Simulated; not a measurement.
# Structures of BaNa₃: which is lowest?

Plane-wave DFT with scalar-relativistic PAW potentials, cutoff 420 eV, Γ-centred meshes chosen by cell and gap, Gaussian smearing with energies taken to zero width. Every cell was relaxed (cell and atoms) in a run of its own, within the symmetry of its start. Functional: PBE.

Relaxed structures (starts from databases or built by putting these elements on another compound's sites):
A. Pm-3m, 4 atoms in the computed cell, a = 5.703 Å; sites (symmetry × multiplicity) Na 4/mm.m × 3, Ba m-3m × 1; start: built
B. P6_3/mmc, 8 atoms in the computed cell, a = 6.477 Å, c = 11.268 Å; sites (symmetry × multiplicity) Na -6m2 × 2 + 3m. × 4, Ba -6m2 × 2; start: built

Rank them by energy. Could pressure change the order?

| structure | group | E − E(lowest) (meV/atom) | V (Å³/atom) | gap on mesh (eV) |
| --- | --- | --- | --- | --- |
| A | Pm-3m | 0.0 | 46.37 | 0.00 |
| B | P6_3/mmc | 130 | 51.17 | 0.00 |

A is lowest, 130 meV/atom under B. The lowest is also the densest of these, so pressure wouldn't bring one of the others in at first order. Other structures may lie lower than all of these, and vibrations aren't counted.

Spin-orbit coupling is left out, which matters for the bands of heavy elements.

Cost: of two timed runs behind this (PBE cell relaxation; inputs of 4 to 8 atoms), the shorter took 41 s of wall time and the longer 1.8 min, on one thread of Intel Xeon Platinum 8259CL (Skylake/Cascade Lake). Launch command: `dft run input.yaml --threads 1 --pin off --max-ram 2560MiB --backend cpu --events-out ev --progress --plain --runs-dir out`. The hosts were shared, and the program was a development build.
